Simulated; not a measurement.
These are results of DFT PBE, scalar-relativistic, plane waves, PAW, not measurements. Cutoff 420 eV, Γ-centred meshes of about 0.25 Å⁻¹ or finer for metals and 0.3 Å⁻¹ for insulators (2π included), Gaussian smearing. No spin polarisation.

These are static total energies at zero pressure.

Compare these two cells of B5P, each relaxed at this level.

1.

```xyz
6
Lattice="4.2794 0.0000 0.0000 0.0000 4.2794 0.0000 0.0000 0.0000 4.4158" Properties=species:S:1:pos:R:3 pbc="T T T"
B     2.1397    2.1397    0.9241
B     2.1397    0.8326    2.0092
B     0.8326    2.1397    2.0092
B     2.1397    3.4468    2.0092
B     3.4468    2.1397    2.0092
P     2.1397    2.1397    3.4475
```

2.

```xyz
6
Lattice="3.2966 0.0000 0.0000 -1.6483 2.8549 0.0000 0.0000 0.0000 6.3299" Properties=species:S:1:pos:R:3 pbc="T T T"
B    -0.8270    2.3807    6.0168
B     0.0000    0.9484    6.0168
B     0.8270    2.3807    6.0168
B     1.6483    0.9516    3.3348
B     1.6483    0.9516    5.1069
P     0.0000    1.9033    2.8014
```

Task: Which is lower in energy, and by how much?

Result: Cell 1 is lower, by 215 meV/atom. Cell 1 has space group P4mm (No. 99), 13.5 Å³/atom and a gap of 0.88 eV on its mesh; cell 2 has space group P3m1 (No. 156), 9.9 Å³/atom and no gap. Counting B atoms around P (those within 1.25 times the shortest such distance or 1.15 times the sum of covalent radii), cell 1 has P 5 and cell 2 has P 3. Cell 1 and cell 2 both hold B–B nets. Even the lower one lies +0.10 eV/atom against the reference forms of the elements (uncorrected), so neither is stable at this level. In cell 1, B on a site of symmetry 4mm is surrounded by 4 B at 1.70 Å and 1 P at 1.89 Å; around B on a site of symmetry m lie 2 B at 1.67–1.70 Å, 2 B at 1.85 Å and 1 P at 1.94 Å; P is surrounded by 5 B at 1.89–1.94 Å. In cell 2, B on a site of symmetry m is surrounded by 4 B at 1.64–1.65 Å and 2 B at 1.88 Å; around B on a site of symmetry 3m lie 1 B at 1.77 Å and 3 P at 1.98 Å; P is surrounded by 3 B at 1.98 Å; 1 more site not described. Both come from trial cells of a structure search.

No dispersion correction is applied, so the spacing and binding between layers, chains or molecules are poorly described (P3m1), and this can change margins and order among such cells. Kohn–Sham gaps at this level usually fall short of measured ones. With atoms moved at random, cell 1 came back. Cell 2 had no clear such test and can be a saddle point.

Wall-clock times, where recorded: PBE cell relaxation (2 runs, 6 atoms), 38 s to 2.6 min each on one thread; PBE phonon run, 5.2 min on 3 threads. They ran on Intel Xeon at 2.5 GHz (Skylake/Cascade Lake). Launch command of the longest: `dft run input.yaml --threads 3 --pin off --max-ram 7680MiB --backend cpu --events-out ev --progress --plain --runs-dir out`. This isn't a like-for-like benchmark. The hosts were shared, and the program was a development build.
